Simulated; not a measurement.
A generator proposed this cell of Mn₃B₄.

```
Mn B
1.0
    -2.67855    2.67855    2.67855
     2.67855   -2.67855    2.67855
     2.67855    2.67855   -2.67855
Mn B
3 4
Cartesian
  2.6786 0.0000 0.0000
  0.0000 2.6786 0.0000
  0.0000 0.0000 2.6786
  1.3393 1.3393 1.3393
  1.3393 1.3393 -1.3393
  1.3393 -1.3393 1.3393
  -1.3393 1.3393 1.3393
```

These are results of DFT PBE, scalar-relativistic, plane waves, PAW, not measurements. Plane waves to 420 eV, a k mesh through Γ of 4×4×4 on the computed 7-atom cell and Gaussian smearing (0.10 eV); collinear spin from starting moments 4.0 4.0 4.0 0.0 0.0 0.0 0.0 μB.

Energies over the elements count from the elements' standard structures at the same level, with no fitted energy shifts.

Question: How far from equilibrium is it?

Answer: The pressure is -35.7 GPa (it wants to contract), the largest force is 0.00 eV/Å (symmetry fixes the atoms), and the energy is +0.50 eV/atom against the elements. The shortest distance is 2.32 Å.

Question: Is it a good guess?

Answer: A rough one: relaxing gains about 0.34 eV/atom (the start's value is from the coarse mesh, so the gain is rough) in 13 ionic steps and ends at +0.16 eV/atom on the finer mesh. The symmetry stays Im-3m (No. 229). The volume per atom shrinks by 21.7 %, from 11.0 to 8.6 Å³. The shortest distance goes from 2.32 Å (Mn–B) to 2.14 Å (Mn–B). Conventional cell: a = 4.938 Å. Mn has 8 B at 2.14 Å and 4 Mn at 2.47 Å; B has 6 Mn at 2.14 Å and 6 B at 2.47 Å.

The last run used collinear spin, a 12×12×12 mesh for its 7-atom cell and Gaussian smearing of 0.10 eV. Another magnetic order may lie lower. The relaxation can't lower the symmetry of the start, and the grade says only how near the guess is to its own end. A structure relaxed within its symmetry needn't be a true minimum.

Wall-clock times with 7 atoms in the input, where recorded: PBE single point, 9.2 s; PBE cell relaxation (3 runs), 23 s to 2.7 min each. They ran on one thread of Arm Neoverse N1. Launch command: `dft run input.yaml --threads 1 --pin off --max-ram 2560MiB --backend cpu --events-out ev --progress --plain --runs-dir out`. Each time covers all that its run computed. The hosts were shared, and the program was a development build.
